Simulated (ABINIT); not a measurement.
# PtS (P-6m2) in ABINIT: single point with PBE

Aim: the single point of PtS with PBE.

Everything below comes from runs of ABINIT 10.8.3 (patched build). Logs are shortened: lines on timing, memory, paths and dates and some standing lists are left out, and cuts for length are marked. The log counts tension as positive stress, the text compression.

### Step 1. The structure

Symmetry: P-6m2, No. 187, hexagonal system. Conventional cell: a = 3.529 Å, b = 3.529 Å, c = 3.444 Å, α = 90.00°, β = 90.00°, γ = 120.00°. Pt (site symmetry -6m2) is surrounded by 6 S at 2.67 Å. S (site symmetry -6m2) is surrounded by 6 Pt at 2.67 Å.

The cell comes from a database or a generator and needn't be the stable form of this composition.

### Step 2. Single point, PBE

The input, run.abi:

```
# Pseudopotentials
pp_dirpath "./"
pseudos "Pt.upf, S.upf"

# Structure
acell 6.6683923784 6.6683923909 6.5080205818
rprim
     1.0000000000     0.0000000000     0.0000000000
    -0.4999999991     0.8660254043     0.0000000000
     0.0000000000     0.0000000000     1.0000000000
ntypat 2
znucl 78 16
natom 2
typat 1 2
xred
     0.0000000000     0.0000000000     0.0000000000
     0.6666666667     0.3333333333     0.5000000000

# Plane-wave basis
ecut 35.0

# k points
kptopt 1
ngkpt 7 7 6
nshiftk 1
shiftk 0.0 0.0 0.0

# Exchange and correlation
ixc 11

# Bands and occupations
nband 16
occopt 3
tsmear 0.05 eV

# SCF cycle
nstep 100
tolvrs 1.0e-10

# Output
iomode 3
prtwf 0
prteig 0
prtebands 0
enunit 1
prtden 1
prtvha 1
prtvclmb 1
prtpot 1
prtelf 1
```

Potentials or basis: PseudoDojo NC SR PBE v0.4.1 standard.

Run with:

```console
$ mpirun --bind-to none -np 4 abinit run.abi > log 2>&1
```

run.abo:

```text
.Version 10.8.3 of ABINIT
 Symmetries : space group P-6 m 2 (#187); Bravais hP (primitive hexag.)
================================================================================
 Values of the parameters that define the memory need of the present run
     intxc =       0    ionmov =       0      iscf =       7    lmnmax =       8
     lnmax =       8     mgfft =      36  mpssoang =       4    mqgrid =    3001
     natom =       2  nloc_mem =       1    nspden =       1   nspinor =       1
    nsppol =       1      nsym =      12    n1xccc =    2501    ntypat =       2
    occopt =       3   xclevel =       2
       mpw =        2497          nfft =       46656          nkpt =          32
================================================================================
================================================================================

--------------------------------------------------------------------------------
------------- Echo of variables that govern the present computation ------------
--------------------------------------------------------------------------------
 -outvars: echo values of preprocessed input variables --------
            acell      6.6683923784E+00  6.6683923909E+00  6.5080205818E+00 Bohr
              amu      1.95080000E+02  3.20660000E+01
             ecut      3.50000000E+01 Hartree
           enunit           1
              ixc          11
         kptrlatt        7    0    0      0    7    0      0    0    6
          kptrlen      3.90481235E+01
            natom           2
            nband          16
            ngfft          36      36      36
             nkpt          32
            nstep         100
             nsym          12
           ntypat           2
           occopt           3
        prtebands           0
           prteig           0
           prtelf           1
           prtpot           1
         prtvclmb           1
           prtvha           1
            prtwf           0
            rprim      1.0000000000E+00  0.0000000000E+00  0.0000000000E+00
                      -4.9999999910E-01  8.6602540430E-01  0.0000000000E+00
                       0.0000000000E+00  0.0000000000E+00  1.0000000000E+00
          spgroup         187
           tolvrs      1.00000000E-10
           tsmear      1.83746611E-03 Hartree
            typat      1  2
           xangst      0.0000000000E+00  0.0000000000E+00  0.0000000000E+00
                       1.7643806388E+00  1.0186656393E+00  1.7219480888E+00
            xcart      0.0000000000E+00  0.0000000000E+00  0.0000000000E+00
                       3.3341961891E+00  1.9249990721E+00  3.2540102909E+00
             xred      0.0000000000E+00  0.0000000000E+00  0.0000000000E+00
                       6.6666666667E-01  3.3333333333E-01  5.0000000000E-01
            znucl       78.00000   16.00000

================================================================================

 chkinp: Checking input parameters for consistency.

================================================================================
== DATASET  1 ==================================================================

--- !DatasetInfo
iteration_state: {dtset: 1, }
dimensions: {natom: 2, nkpt: 32, mband: 16, nsppol: 1, nspinor: 1, nspden: 1, mpw: 2497, }
cutoff_energies: {ecut:  35.0, pawecutdg:  -1.0, }
electrons: {nelect:   2.40000000E+01, charge:   0.00000000E+00, occopt:   3.00000000E+00, tsmear:   1.83746611E-03, }
meta: {optdriver: 0, ionmov: 0, optcell: 0, iscf: 7, paral_kgb: 0, }
...

 Exchange-correlation functional for the present dataset will be:
  GGA: Perdew-Burke-Ernzerhof functional - ixc=11
  J.P.Perdew, K.Burke, M.Ernzerhof, PRL 77, 3865 (1996)

 Real(R)+Recip(G) space primitive vectors, cartesian coordinates (Bohr,Bohr^-1):
 R(1)=  6.6683924  0.0000000  0.0000000  G(1)=  0.1499612  0.0865801  0.0000000
 R(2)= -3.3341962  5.7749972  0.0000000  G(2)=  0.0000000  0.1731603  0.0000000
 R(3)=  0.0000000  0.0000000  6.5080206  G(3)=  0.0000000  0.0000000  0.1536566
 Unit cell volume ucvol=  2.5062353E+02 bohr^3
 Angles (23,13,12)=  9.00000000E+01  9.00000000E+01  1.20000000E+02 degrees

 getcut: wavevector=  0.0000  0.0000  0.0000  ngfft=  36  36  36
         ecut(hartree)=     35.000   => boxcut(ratio)=   2.02713

--- Pseudopotential description ------------------------------------------------
- pspini: atom type   1  psp file is ./Pt.upf
12 -101130 3 -1 1374                          pspcod,pspxc,lmax,lloc,mmax
     nproj     2     2     2     2

- pspini: atom type   2  psp file is ./S.upf
12 -101130 2 -1 1146                          pspcod,pspxc,lmax,lloc,mmax
     nproj     2     2     2     0

   8.53398939E+02                                ecore*ucvol(ha*bohr**3)
--------------------------------------------------------------------------------

================================================================================

--- !BeginCycle
iteration_state: {dtset: 1, }
solver: {iscf: 7, nstep: 100, nline: 4, wfoptalg: 0, }
tolerances: {tolvrs: 1.00E-10, }
...

     iter   Etot(hartree)      deltaE(h)  residm     vres2
 ETOT  1  -141.47676380477    -1.415E+02 1.563E-01 1.735E+02
 ETOT  2  -141.48258512255    -5.821E-03 2.551E-02 5.294E+02
 ETOT  3  -141.59740310064    -1.148E-01 2.000E-03 1.617E+00
 ETOT  4  -141.59774633291    -3.432E-04 2.291E-03 1.237E-02
 ETOT  5  -141.59774838537    -2.052E-06 4.354E-04 4.267E-03
 ETOT  6  -141.59774920441    -8.190E-07 4.000E-03 1.198E-04
 ETOT  7  -141.59774922376    -1.935E-08 3.050E-04 3.793E-06
 ETOT  8  -141.59774922450    -7.462E-10 2.104E-03 2.872E-08
 ETOT  9  -141.59774922451    -5.912E-12 1.034E-04 1.733E-10
 ETOT 10  -141.59774922451     3.723E-12 6.223E-04 9.574E-12

 At SCF step   10       vres2   =  9.57E-12 < tolvrs=  1.00E-10 =>converged.

 Compute ELF
--------------------------------------------------------------------------------

 Compute kinetic energy density

 Compute gradient of the electron density
 Electron Localization Function (ELF) [min:0;max:1]
)     Maximum=    8.6171E-01  at reduced coord.    0.4444    0.2222    0.5833
)     Minimum=    3.8125E-08  at reduced coord.    0.6667    0.3333    0.5000
   Integrated=    8.5032E+01

--------------------------------------------------------------------------------
 End of ELF section

 Cartesian components of stress tensor (hartree/bohr^3)
  sigma(1 1)=  3.88890291E-04  sigma(3 2)=  0.00000000E+00
  sigma(2 2)=  3.88890222E-04  sigma(3 1)=  0.00000000E+00
  sigma(3 3)=  5.53355028E-04  sigma(2 1)=  6.01237508E-13

--- !ResultsGS
iteration_state: {dtset: 1, }
comment   : Summary of ground state results
lattice_vectors:
- [  6.6683924,   0.0000000,   0.0000000, ]
- [ -3.3341962,   5.7749972,   0.0000000, ]
- [  0.0000000,   0.0000000,   6.5080206, ]
lattice_lengths: [   6.66839,    6.66839,    6.50802, ]
lattice_angles: [ 90.000,  90.000, 120.000, ] # degrees, (23, 13, 12)
lattice_volume:   2.5062353E+02
convergence: {deltae:  3.723E-12, res2:  9.574E-12, residm:  6.223E-04, diffor: null, }
etotal    :  -1.41597749E+02
entropy   :   0.00000000E+00
fermie    :   3.24782885E-01
cartesian_stress_tensor: # hartree/bohr^3
- [  3.88890291E-04,   6.01237508E-13,   0.00000000E+00, ]
- [  6.01237508E-13,   3.88890222E-04,   0.00000000E+00, ]
- [  0.00000000E+00,   0.00000000E+00,   5.53355028E-04, ]
pressure_GPa:  -1.3054E+01
xred      :
- [  0.0000E+00,   0.0000E+00,   0.0000E+00, Pt]
- [  6.6667E-01,   3.3333E-01,   5.0000E-01,  S]
cartesian_forces: # hartree/bohr
- [ -0.00000000E+00,  -0.00000000E+00,  -0.00000000E+00, ]
- [ -0.00000000E+00,  -0.00000000E+00,  -0.00000000E+00, ]
force_length_stats: {min:   0.00000000E+00, max:   0.00000000E+00, mean:   0.00000000E+00, }
...

 Integrated electronic density in atomic spheres:
 ------------------------------------------------
 Atom  Sphere_radius  Integrated_density
    1        2.00000         14.51068205
    2        2.00000          3.74286170
================================================================================

 ----iterations are completed or convergence reached----

 Mean square residual over all n,k,spin=   21.632E-07; max=  62.234E-05
 reduced coordinates (array xred) for    2 atoms
       0.000000000000      0.000000000000      0.000000000000
       0.666666666667      0.333333333333      0.500000000000
 rms dE/dt=  0.0000E+00; max dE/dt=  0.0000E+00; dE/dt below (all hartree)
    1       0.000000000000      0.000000000000      0.000000000000
    2       0.000000000000      0.000000000000      0.000000000000

 cartesian coordinates (angstrom) at end:
    1      0.00000000000000     0.00000000000000     0.00000000000000
    2      1.76438063876347     1.01866563928429     1.72194808881993

 cartesian forces (hartree/bohr) at end:
    1     -0.00000000000000    -0.00000000000000    -0.00000000000000
    2     -0.00000000000000    -0.00000000000000    -0.00000000000000
 frms,max,avg= 0.0000000E+00 0.0000000E+00   0.000E+00  0.000E+00  0.000E+00 h/b

 cartesian forces (eV/Angstrom) at end:
    1     -0.00000000000000    -0.00000000000000    -0.00000000000000
    2     -0.00000000000000    -0.00000000000000    -0.00000000000000
 frms,max,avg= 0.0000000E+00 0.0000000E+00   0.000E+00  0.000E+00  0.000E+00 e/A
 length scales=  6.668392378400  6.668392390900  6.508020581800 bohr
              =  3.528761277615  3.528761284229  3.443896177640 angstroms
 Fermi (or HOMO) energy (eV) =   8.83779   Average Vxc (eV)= -11.67888
 Eigenvalues (   eV  ) for nkpt=  32  k points:
 kpt#   1, nband= 16, wtk=  0.00340, kpt=  0.0000  0.0000  0.0000 (reduced coord)
 -89.13750  -43.35790  -43.25210  -43.25210   -5.75048    4.88961    4.88961    5.10020
   6.40686    6.87806    6.87806    9.28828    9.31723    9.31723   16.47489   16.79135
 prteigrs : prtvol=0 or 1, do not print more k-points.

--- !EnergyTerms
iteration_state     : {dtset: 1, }
comment             : Components of total free energy in Hartree
kinetic             :  4.11166573311354E+01
hartree             :  3.08682730856677E+01
xc                  : -2.68635638273183E+01
Ewald energy        : -9.37832868334790E+01
psp_core            :  3.40510301321316E+00
local_psp           : -1.05781638382446E+02
non_local_psp       :  9.44111279341934E+00
internal            : -1.41597342819808E+02
'-kT*entropy'       : -4.06404699243710E-04
total_energy        : -1.41597749224507E+02
total_energy_eV     : -3.85307104570962E+03
band_energy         : -1.34594451623967E+01
...

 Cartesian components of stress tensor (hartree/bohr^3)
  sigma(1 1)=  3.88890291E-04  sigma(3 2)=  0.00000000E+00
  sigma(2 2)=  3.88890222E-04  sigma(3 1)=  0.00000000E+00
  sigma(3 3)=  5.53355028E-04  sigma(2 1)=  6.01237508E-13

-Cartesian components of stress tensor (GPa)         [Pressure= -1.3054E+01 GPa]
- sigma(1 1)=  1.14415474E+01  sigma(3 2)=  0.00000000E+00
- sigma(2 2)=  1.14415454E+01  sigma(3 1)=  0.00000000E+00
- sigma(3 3)=  1.62802670E+01  sigma(2 1)=  1.76890182E-08

== END DATASET(S) ==============================================================
================================================================================

 -outvars: echo values of variables after computation  --------
            acell      6.6683923784E+00  6.6683923909E+00  6.5080205818E+00 Bohr
           etotal     -1.4159774922E+02
            fcart     -0.0000000000E+00 -0.0000000000E+00 -0.0000000000E+00
                      -0.0000000000E+00 -0.0000000000E+00 -0.0000000000E+00
            rprim      1.0000000000E+00  0.0000000000E+00  0.0000000000E+00
                      -4.9999999910E-01  8.6602540430E-01  0.0000000000E+00
                       0.0000000000E+00  0.0000000000E+00  1.0000000000E+00
           strten      3.8889029122E-04  3.8889022219E-04  5.5335502762E-04
                       0.0000000000E+00  0.0000000000E+00  6.0123750810E-13
           xangst      0.0000000000E+00  0.0000000000E+00  0.0000000000E+00
                       1.7643806388E+00  1.0186656393E+00  1.7219480888E+00
             xred      0.0000000000E+00  0.0000000000E+00  0.0000000000E+00
                       6.6666666667E-01  3.3333333333E-01  5.0000000000E-01
 Calculation completed.
```

Run time: 11 s. Hardware: 4 MPI ranks of Arm Neoverse V2, shared host; peak memory 0.28 GiB.

What came out:

```
Free energy                                           : -3853.0710 eV
Band gap on the k mesh                                : none (metal or under the smearing width)
Valence electrons inside the program's atomic spheres : Pt 14.51; S 3.74
```

Levels at points of the mesh, in eV from the Fermi level:
```tsv
k point	band 8	band 9	band 10	band 11	band 12	band 13	band 14	band 15	band 16
(0.00, 0.00, 0.00)	-3.74	-2.43	-1.96	-1.96	0.45	0.48	0.48	7.64	7.95
(0.00, 0.00, 0.50)	-3.69	-2.66	-2.66	-1.41	0.25	0.25	5.42	5.59	11.36
```

Caveat: the cutoff is too short for stress, so the log's stress isn't used.
